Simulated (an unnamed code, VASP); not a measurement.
**Two plane-wave programs on Zr3O**

Contents of INCAR:

```
SYSTEM = Zr3O
PREC = Accurate
ENCUT = 600
EDIFF = 1E-7
ISMEAR = 0
SIGMA = 0.1
LREAL = .False.
LASPH = .True.
NELM = 80
ALGO = Normal
ISIF = 3
LWAVE = .False.
LCHARG = .False.
GGA = PE
IBRION = 2
NSW = 90
EDIFFG = -0.04
```

Contents of KPOINTS:

```
Automatic mesh
0
Gamma
  4 4 4
  0 0 0
```

File POSCAR:

```
Zr3O
1.0
    4.1440791751      0.0000000000      0.0000000000
    0.0000000000      4.1440791751      0.0000000000
    0.0000000000      0.0000000000      4.1440791751
Zr O
3 1
Direct
    0.0000000000      0.5000000000      0.5000000000
    0.5000000000      0.0000000000      0.5000000000
    0.5000000000      0.5000000000      0.0000000000
    0.0000000000      0.0000000000      0.0000000000
```

Input for the unnamed code:

```yaml
crystal:
  lattice:
    - [4.1440791751, 0.0, 0.0]
    - [0.0, 4.1440791751, 0.0]
    - [0.0, 0.0, 4.1440791751]
  atoms:
    - { symbol: Zr, position: [0.0, 0.5, 0.5] }
    - { symbol: Zr, position: [0.5, 0.0, 0.5] }
    - { symbol: Zr, position: [0.5, 0.5, 0.0] }
    - { symbol: O, position: [0.0, 0.0, 0.0] }
basis:
  ecutwfc: 420
kpoints:
  mp_grid: { grid: [4, 4, 4] }
hamiltonian:
  xc: pbe
scf:
  occupations: { method: gaussian, width: 0.1 }
  lower_state_search: "off"
output:
  forces: true
  stress: true
  eigenvalues: true
relax:
  adjacent_minimum: "off"
  f_tol: 0.04
  max_steps: 70
  cell: { stress_tol: 0.4 }
```

Alike in both runs: task relaxation of cell and atoms; functional PBE; k mesh 4 × 4 × 4; occupations gaussian, width 0.1 eV; no spin polarisation.

|  | VASP | unnamed code |
| --- | --- | --- |
| version | VASP 6.6.1 | unnamed code |
| potentials or method | VASP PAW PBE potentials, release 64 (Zr_sv, O) | scalar-relativistic, plane waves, PAW |
| plane-wave cutoff (eV) | 600 | 420 |
| valence electrons in the cell | 42 | 42 |

```csv
,VASP,unnamed code,unnamed code less VASP
"gap on the k mesh at the Fermi level, each at its own relaxed structure (eV)",none,none,-
relaxed volume (Å³/atom),18.55,18.61,+0.057
relaxed cell length with the largest relative difference (Å),4.202,4.207,+0.0043
energy change over the relaxation (meV/atom),-9,-9,+0.1
```

A gap of «none» marks a metal or a gap that the smearing closes.

Caveats: the k mesh is coarse (spacing up to 0.38 Å⁻¹), so the values aren't converged.

Cost of the runs:

|  | unnamed code | VASP |
| --- | --- | --- |
| wall time | 5 s | not given |
| run on | 1 thread | 1 core |
| processor | Arm Neoverse V2 | AMD EPYC 7R13 |
| launch command | `dft run input.yaml --threads 1 --pin off --max-ram 2560MiB --backend cpu --events-out ev --progress --plain --runs-dir out` | `mpirun -np 1 vasp_std > vasp.out` |

Each run was timed once on a host shared with other jobs, which can slow it. The unnamed code's time covers its whole relaxation, of 4 steps. The unnamed code was a development build. These times show the scale of the cost.
